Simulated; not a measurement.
Input and steps of a relaxation of cell and atoms on Sn2GeAs4 on the sites of Cu2HgI4 (No. 111) (a plane-wave code, PBEsol). It starts from a supercell of the end of a PBEsol relaxation, slightly strained and with each coordinate displaced at random by about 0.1 Å.

```yaml
crystal:
  lattice:
    - [5.6747676873, 0.0410189273, -0.0177381881]
    - [0.0410189273, 5.7390260365, 0.013996205]
    - [-0.0171787176, 0.0135547582, 5.6545824636]
  atoms:
    - { symbol: Sn, position: [-0.0018118064, 0.5275477144, 0.535404556] }
    - { symbol: Sn, position: [0.5020559511, -0.0056525429, 0.4898734947] }
    - { symbol: Ge, position: [0.0095815875, -0.0015404013, -0.0041959618] }
    - { symbol: As, position: [0.2436812289, 0.2799608195, 0.1881037369] }
    - { symbol: As, position: [0.7479842963, 0.7259674751, 0.1871331709] }
    - { symbol: As, position: [0.2661600286, 0.7078499758, 0.7808468296] }
    - { symbol: As, position: [0.6997221157, 0.27608477, 0.8090849101] }
kpoints:
  mp_grid: { grid: [4, 4, 4] }
hamiltonian:
  xc: pbesol
scf:
  occupations: { method: fermi_dirac, width: 0.05 }
relax:
  f_tol: 0.01
  cell: {}
  max_steps: 120
output:
  write_density: true
  write_potential: true
  elf: true
  volumetric_format: npy
```

The trajectory has 7 recorded frames, each with positions in Å and forces in eV/Å. Some frames, the last among them, repeat a geometry solved again on a basis re-selected at its cell; pressure is positive in compression.

Step 1: energy 0.0 meV/atom from step 1, largest force component 2.804 eV/Å, pressure +0.88 GPa
```xyz
7
Lattice="5.6748 0.0410 -0.0177 0.0410 5.7390 0.0140 -0.0172 0.0136 5.6546" Properties=species:S:1:pos:R:3:forces:R:3 pbc="T T T"
Sn    0.0022    3.0348    3.0349   -2.6525   -2.3523   -2.8042
Sn    2.8404   -0.0052    2.7610   -0.1592    0.3690   -0.5199
Ge    0.0544   -0.0085   -0.0239   -0.7455    0.0431   -0.3845
As    1.3911    1.6192    1.0632    0.9418    0.3806    0.9993
As    4.2712    4.1996    1.0551   -0.5440   -0.2338    0.4014
As    1.5260    4.0839    4.4205    2.7532    1.9095    2.3800
As    3.9682    1.6241    4.5665    0.4061   -0.1161   -0.0722
```

Step 2: energy -110.4 meV/atom from step 1, largest force component 0.766 eV/Å, pressure +1.01 GPa
```xyz
7
Lattice="5.6631 0.0439 0.0122 0.0444 5.6617 -0.0072 0.0126 -0.0075 5.5597" Properties=species:S:1:pos:R:3:forces:R:3 pbc="T T T"
Sn   -0.0446    2.8455    2.8487   -0.0528   -0.0898   -0.0174
Sn    2.8278    0.0570    2.6673    0.1040   -0.5096    0.7663
Ge    0.0082    0.0219    0.0160    0.0053   -0.2560   -0.3865
As    1.5051    1.6021    1.1338   -0.0458    0.4788   -0.4615
As    4.1710    4.1136    1.0586   -0.2073   -0.0283   -0.1679
As    1.6379    4.0735    4.3982    0.1553    0.4340    0.2220
As    4.0167    1.5842    4.4920    0.0413   -0.0292    0.0450
```

Question: How does the relaxation go on, and where does it end?

Answer:
Step 3: energy -120.0 meV/atom from step 1, largest force component 0.222 eV/Å, pressure +0.37 GPa
```xyz
7
Lattice="5.6878 0.0327 -0.0095 0.0331 5.6741 -0.0063 -0.0092 -0.0064 5.5447" Properties=species:S:1:pos:R:3:forces:R:3 pbc="T T T"
Sn   -0.0431    2.8692    2.8332   -0.0657   -0.1985   -0.1980
Sn    2.8174    0.0204    2.6960    0.0510   -0.0461    0.2215
Ge    0.0029    0.0014   -0.0166   -0.0975    0.0463   -0.0552
As    1.5119    1.6106    1.0924   -0.0021    0.1344   -0.0748
As    4.1441    4.1161    1.0262   -0.0493   -0.0123    0.0111
As    1.6214    4.0982    4.4255    0.0761    0.1353    0.1168
As    4.0348    1.5887    4.4616    0.0875   -0.0591   -0.0214
```

Step 4: energy -122.7 meV/atom from step 1, largest force component 0.117 eV/Å, pressure -0.10 GPa
```xyz
7
Lattice="5.7184 0.0098 -0.0020 0.0099 5.7126 -0.0013 -0.0020 -0.0013 5.5422" Properties=species:S:1:pos:R:3:forces:R:3 pbc="T T T"
Sn   -0.0347    2.8710    2.7969   -0.0458   -0.0447   -0.1172
Sn    2.8288    0.0134    2.7327    0.0415    0.0132    0.0285
Ge   -0.0098    0.0041   -0.0211   -0.0746    0.0206    0.0642
As    1.5370    1.6084    1.0772    0.0250    0.0269   -0.0264
As    4.1300    4.1410    1.0562    0.0090   -0.0171    0.0081
As    1.5846    4.1437    4.4412    0.0427   -0.0267    0.0504
As    4.0926    1.5787    4.4593    0.0022    0.0277   -0.0076
```

Step 5: energy -123.2 meV/atom from step 1, largest force component 0.048 eV/Å, pressure -0.02 GPa
```xyz
7
Lattice="5.7072 -0.0064 0.0016 -0.0064 5.7108 0.0006 0.0015 0.0006 5.5211" Properties=species:S:1:pos:R:3:forces:R:3 pbc="T T T"
Sn   -0.0323    2.8603    2.7560   -0.0163    0.0245   -0.0245
Sn    2.8279    0.0073    2.7440    0.0023    0.0142   -0.0074
Ge   -0.0222    0.0075   -0.0139   -0.0099   -0.0044    0.0365
As    1.5591    1.6051    1.0553   -0.0144   -0.0485    0.0305
As    4.0873    4.1230    1.0558    0.0450    0.0193    0.0379
As    1.5585    4.1338    4.4424   -0.0141    0.0008   -0.0258
As    4.0920    1.5845    4.4530    0.0074   -0.0060   -0.0474
```

Step 6: energy -123.3 meV/atom from step 1, largest force component 0.005 eV/Å, pressure +0.03 GPa
```xyz
7
Lattice="5.7129 0.0006 0.0010 0.0006 5.7134 0.0000 0.0010 0.0000 5.5227" Properties=species:S:1:pos:R:3:forces:R:3 pbc="T T T"
Sn   -0.0258    2.8655    2.7508    0.0041   -0.0009   -0.0006
Sn    2.8300    0.0090    2.7508   -0.0003   -0.0039    0.0002
Ge   -0.0269    0.0086   -0.0102    0.0018   -0.0031   -0.0020
As    1.5598    1.5944    1.0590   -0.0022    0.0031   -0.0001
As    4.1013    4.1360    1.0605   -0.0017    0.0008   -0.0030
As    1.5605    4.1361    4.4421   -0.0001   -0.0006    0.0005
As    4.1014    1.5939    4.4418   -0.0016    0.0046    0.0049
```

Step 7: energy -123.2 meV/atom from step 1, largest force component 0.005 eV/Å, pressure +0.02 GPa
```xyz
7
Lattice="5.7129 0.0006 0.0010 0.0006 5.7134 0.0000 0.0010 0.0000 5.5227" Properties=species:S:1:pos:R:3:forces:R:3 pbc="T T T"
Sn   -0.0258    2.8655    2.7508    0.0041   -0.0009   -0.0006
Sn    2.8300    0.0090    2.7508   -0.0003   -0.0039    0.0002
Ge   -0.0269    0.0086   -0.0102    0.0018   -0.0031   -0.0020
As    1.5598    1.5944    1.0590   -0.0021    0.0031   -0.0001
As    4.1013    4.1360    1.0605   -0.0017    0.0008   -0.0030
As    1.5605    4.1361    4.4421   -0.0001   -0.0006    0.0006
As    4.1014    1.5939    4.4418   -0.0017    0.0046    0.0050
```

The walk took 6 steps, besides SCFs solved again on a fresh basis, and changed the volume by -2.1 %. The last SCF, on a fresh basis, lies 123 meV an atom below the first. Final cell: space group P-42m (No. 111), tetragonal; a = 5.713 Å, c = 5.523 Å in the conventional setting, 25.75 Å³ an atom. Sn is surrounded by 4 As at 2.64 Å; Ge is surrounded by 4 As at 2.48–2.49 Å; As is surrounded by 1 Ge at 2.49 Å and 2 Sn at 2.64 Å.

Command: `dft run input.yaml --threads 4 --pin off --max-ram 4608MiB --backend cpu --events-out ev --progress --plain --runs-dir out`. Wall time 94 s on 4 threads of Arm Neoverse V1, on a shared host, load about 0.9 per core; peak host memory 0.74 GiB.

Spin-unpolarised throughout. Whether this structure exists isn't addressed.
